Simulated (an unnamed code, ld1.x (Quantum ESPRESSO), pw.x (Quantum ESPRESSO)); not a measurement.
# zirconium (Zr): does the PAW potential hold in the solid?

```json
{
  "Element": "zirconium (Zr)",
  "Generator": "ld1.x (Quantum ESPRESSO) 7.5",
  "Type": "PAW",
  "Functional": "LDA (PW92)",
  "Relativity": "scalar-relativistic",
  "Frozen core": "[Ar] 3d10",
  "Valence charge": "12",
  "Reference configuration": "4s2 4p6 4d2 5s2 5p0",
  "Partial waves": "4s (bound): rcut 1.85, rcutus 2.20 bohr; 5s (bound): rcut 1.85, rcutus 2.20 bohr; 4p (bound): rcut 1.80, rcutus 2.30 bohr; 5p (bound, empty): rcut 1.80, rcutus 2.30 bohr; 4d (bound): rcut 2.25, rcutus 2.75 bohr; 4d channel at 0.5 Ry: rcut 2.25, rcutus 2.75 bohr",
  "Local potential": "all-electron potential smoothed inside 1.70 bohr (lloc = -1)",
  "Core correction": "a·sin(br)/r model core, default radius (core density twice the valence density)",
  "Augmentation charge": "PSQ, inside the norm-conserving radii"
}
```

Crystal test: diamond Zr in pw.x 7.5, no spin, 8³ k-points, Fermi–Dirac smearing 0.01 Ry, cutoffs 40/320 Ry. The lattice is a test structure that the element need not adopt, and mesh and smearing are coarse.

pw.x input:

```
&control
  calculation='scf', prefix='x', pseudo_dir='./', outdir='./tmp', tstress=.true., disk_io='low'
/
&system
  ibrav=0, nat=2, ntyp=1, ecutwfc=40, ecutrho=320, nbnd=21,
  occupations='smearing', smearing='fd', degauss=0.01
/
&electrons
  conv_thr=1e-09, mixing_beta=0.4, electron_maxstep=70
/
ATOMIC_SPECIES
Zr 1.0 Zr.UPF
CELL_PARAMETERS angstrom
  0.00000000 3.03148326 3.03148326
  3.03148326 0.00000000 3.03148326
  3.03148326 3.03148326 0.00000000
ATOMIC_POSITIONS crystal
Zr 0.0000 0.0000 0.0000
Zr 0.2500 0.2500 0.2500
K_POINTS automatic
8 8 8 0 0 0
```

```bash
pw.x < Zr.scf.in > Zr.scf.out
```

Task: How does the run end?

Result: Failed (cdiaghg: S matrix not positive definite). The atomic test gives a lowest overlap eigenvalue of -0.30 in the p channel. The largest radius (2.75 bohr) exceeds half the bond length (2.48 bohr), so the spheres overlap, which is one possible source of error among others. Note: ghost state, extra bound levels that the all-electron valence spectrum of the same l lacks: d at -4.7 eV (p not tested). A true bound ghost makes a file unfit for plane-wave use. Its overlap operator is not positive definite. Atomic configuration tests: test run stopped at test 4 of 9 (negative rho). The log shows:

```
Message from routine setup:
     using ibrav=0 with symmetry is DISCOURAGED, use correct ibrav instead
     lattice parameter (alat)  =       8.1016  a.u.
     unit-cell volume          =     376.0037 (a.u.)^3
     number of electrons       =        24.00
     number of Kohn-Sham states=           21
     kinetic-energy cutoff     =      40.0000  Ry
     charge density cutoff     =     320.0000  Ry
     scf convergence threshold =      1.0E-09
     Exchange-correlation= SLA  PW   NOGX NOGC
     number of k points=    29  Fermi-Dirac smearing, width (Ry)=  0.0100
     iteration #  1     ecut=    40.00 Ry     beta= 0.40
     Error in routine cdiaghg (74):
     S matrix not positive definite
```
